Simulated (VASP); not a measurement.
# HfO₂: on-the-fly training of a machine-learned force field

HfO₂, Fm-3m (no. 225), 24 atoms in the cell. PBE, machine-learned force field (on-the-fly training); PAW potentials Hf, O (PBE set).

Atoms in the training cell: 24; Temperature the field is meant for (K): 300; Ensemble of the training: NVT, Langevin, temperature ramp.

## Input

INCAR:
```
SYSTEM = HfO2
PREC = Normal
ENCUT = 520
EDIFF = 1E-6
ISMEAR = 0
SIGMA = 0.05
ALGO = Normal
LREAL = Auto
LASPH = .True.
NELM = 80
NELMIN = 4
LWAVE = .False.
LCHARG = .False.
GGA = PE
KPAR = 4
NCORE = 2
IBRION = 0
NSW = 3000
POTIM = 1.5
TEBEG = 150
TEEND = 390
ISYM = 0
MDALGO = 3
LANGEVIN_GAMMA = 10 10
ISIF = 2
RANDOM_SEED = 942192 0 0
ML_LMLFF = .True.
ML_MODE = train
NWRITE = 0
ML_MCONF = 600
ML_MB = 1200
```

KPOINTS:
```
k-points
0
Monkhorst-Pack
  2 2 2
```

POSCAR:
```
HfO2
1.0
    0.000000000000      5.115000000000      5.115000000000
    5.115000000000      0.000000000000      5.115000000000
    5.115000000000      5.115000000000      0.000000000000
Hf O
8 16
Direct
   -0.004520757727      0.001607424917     -0.011014245154
    0.004840514333     -0.003553635748      0.508485544699
    0.003029986721      0.505752954871     -0.012235621388
   -0.015221952675      0.500754754270      0.518421586410
    0.516194526305     -0.013814673630      0.002574026059
    0.502845822148     -0.016490701602      0.496172404330
    0.496644978881      0.494987708842     -0.002369387365
    0.492927297945      0.500158552400      0.506332690654
    0.367828117942      0.362898880634      0.391906255161
    0.369737991469      0.378230862198      0.868757640718
    0.382461720820      0.867093871661      0.367780981750
    0.368315078682      0.877037527412      0.869392528296
    0.874770709020      0.377866073765      0.359332414191
    0.892573218152      0.365832502151      0.871154595351
    0.881851782606      0.855224855194      0.371340344895
    0.863399677327      0.863275633075      0.887112134903
    0.130511044130      0.130773419586      0.116488486293
    0.129812410221      0.107296413673      0.628844972744
    0.130510551397      0.636483364016      0.109630525806
    0.139694638018      0.617835172880      0.638830083423
    0.621416883323      0.121467438836      0.138444499389
    0.631005082400      0.114343295721      0.634835256225
    0.627341310857      0.629804923663      0.122409733596
    0.627668201067      0.625174982847      0.620544562702
```

Commands:
```
cat potpaw_PBE.64/Hf/POTCAR potpaw_PBE.64/O/POTCAR > POTCAR
# POSCAR: the crystal's sites, moved at random by about 0.06 A along each axis
mpirun -np 8 vasp_std > vasp.out
cp ML_ABN ../ML_AB.train
```

## Result

- MD steps with a DFT calculation: 90
- MD steps: 3000
- Force error on the training data while learning (meV/Å): 29.0
- Energy error on the training data while learning (meV/atom): 0.322
- Last threshold of the force error (eV/Å): 0.0188

Errors on the training data as learning went on:

| MD step | Energy (meV/atom) | Forces (meV/Å) | Stress (kbar) |
|---|---|---|---|
| 1 | 0.080 | 70.1 | 208.15 |
| 4 | 0.124 | 229.3 | 0.25 |
| 7 | 0.049 | 40.5 | 0.14 |
| 10 | 0.140 | 27.3 | 0.14 |
| 13 | 0.128 | 21.7 | 0.15 |
| 25 | 0.086 | 19.2 | 0.19 |
| 43 | 0.076 | 18.9 | 0.27 |
| 64 | 0.101 | 19.2 | 0.44 |
| 510 | 0.121 | 20.1 | 0.59 |
| 1647 | 0.156 | 21.5 | 0.65 |
| 2737 | 0.232 | 23.1 | 0.78 |
| 2822 | 0.321 | 26.5 | 0.86 |
| 2922 | 0.330 | 28.1 | 0.96 |

DFT calculations in each fifth of the run: 43, 3, 5, 9, 30.

ML_LOGFILE:
```
ML_LOGFILE 0.2.5

* MEMORY INFORMATION ********************

Estimated memory consumption for ML force field generation (MB):

Persistent allocations for force field  :    178.6
|
|-- CMAT for basis  :     26.2
|-- SINV for basis  :      6.6
|-- FMAT for basis  :    121.4
|-- DESC for basis  :      3.1
|-- DESC product matrix  :      3.3

Persistent allocations for ab initio data     :      1.3
|
|-- Ab initio data  :      1.3
|-- Ab initio data (new)  :      0.1

Temporary allocations for sparsification  :     62.4
|
|-- SVD matrices  :     62.3

Other temporary allocations  :     29.3
|
|-- Descriptors  :      8.9
|-- Regression  :     11.0
|-- Prediction  :      9.3

Total memory consumption  :    278.1

********************

* MACHINE LEARNING SETTINGS ********************

General settings
------------------------------------------------------------
Machine learning operation mode in strings (supertag)  :         train (I) ML_MODE
Machine learning operation mode  :             0     ML_ISTART
Machine learning force field type  :        kernel     ML_TYPE
Controls the verbosity of the output at each MD step when machine learning is used  :             1     ML_OUTPUT_MODE
[... 435 lines left out ...]

Program part                                         system clock (sec)       cpu time (sec)
---------------------------------------------------|--------------------|-------------------
Setup (file I/O, parameters,...)                   |              0.193 |              0.194
Descriptor and design matrix                       |             11.043 |             11.022
Sparsification of configurations                   |              0.760 |              0.758
Regression                                         |              1.306 |              1.303
Prediction                                         |             46.207 |             46.045
---------------------------------------------------|--------------------|-------------------
TOTAL                                              |             59.509 |             59.321

********************
```

Limits: These errors are on the data that the field was fitted to, not on fresh structures.

VASP 6.6.1 took 2229 s on 8 cores (Intel Xeon 6975P-C (Granite Rapids)), a shared host.
